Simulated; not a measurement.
Level of theory: DFT PBE, scalar-relativistic, plane waves, PAW, and for the lanthanide a 4f-in-core norm-conserving potential. All cells share a 690 eV cutoff and Γ-centred k meshes spaced at most about 0.3 Å⁻¹ (about 0.25 or finer for metals, 2π included). No spin polarisation.

These are static total energies at zero pressure.

Question: Order these relaxed structures of LiTbH4 by energy, lowest first, with the energy over the lowest of them.
1.

Space group P-6m2 (No. 187). a = 4.398 Å, b = 4.398 Å, c = 3.016 Å, α = 90.00°, β = 90.00°, γ = 120.00°
```tsv
atom	site	symmetry	x	y	z
Li	1a	-6m2	0.0000	0.0000	0.0000
Tb	1c	-6m2	0.3333	0.6667	0.0000
H	1e	-6m2	0.6667	0.3333	0.0000
H	3k	mm2	0.8357	0.1643	0.5000
```

2.

Space group P6/mmm (No. 191). a = 3.417 Å, b = 3.417 Å, c = 5.907 Å, α = 90.00°, β = 90.00°, γ = 120.00°
```tsv
atom	site	symmetry	x	y	z
Li	1a	6/mmm	0.0000	0.0000	0.0000
Tb	1b	6/mmm	0.0000	0.0000	0.5000
H	4h	3m.	0.3333	0.6667	0.7071
```

3.

Space group P4/mmm (No. 123). a = 3.069 Å, b = 3.069 Å, c = 6.200 Å, α = 90.00°, β = 90.00°, γ = 90.00°
| atom | site | symmetry | x | y | z |
| --- | --- | --- | --- | --- | --- |
| Li | 1d | 4/mmm | 0.5000 | 0.5000 | 0.5000 |
| Tb | 1a | 4/mmm | 0.0000 | 0.0000 | 0.0000 |
| H | 2g | 4mm | 0.0000 | 0.0000 | 0.6471 |
| H | 2h | 4mm | 0.5000 | 0.5000 | 0.1604 |

Answer: 2 (0 meV/atom), 3 (35 meV/atom), 1 (348 meV/atom). Counting H atoms around Li and Tb (those within 1.25 times the shortest such distance or 1.15 times the sum of covalent radii, 1.27 where that leaves under three; a plus sign parts nearer from farther groups; the shortest distance is added where it exceeds 1.18 times the sum of covalent radii): cell 2 has Li 12 from 2.6 Å, Tb 12; cell 3 has Li 2+8, Tb 2+8; cell 1 has Li 6, Tb 15. All come from invented guesses. The lowest form computed isn't among them: it has space group P1 (No. 1), 10.0 Å³/atom and lies 0.31 eV/atom below the best shown.

With hydrogen, zero-point motion can shift such differences by 10 meV/atom or more. Cells relaxed within their symmetry can be saddle points. Some candidate types were left out of the draw beforehand, so a known form may be missing.

The lanthanide is trivalent by construction, without f bands, f moments or other valences.
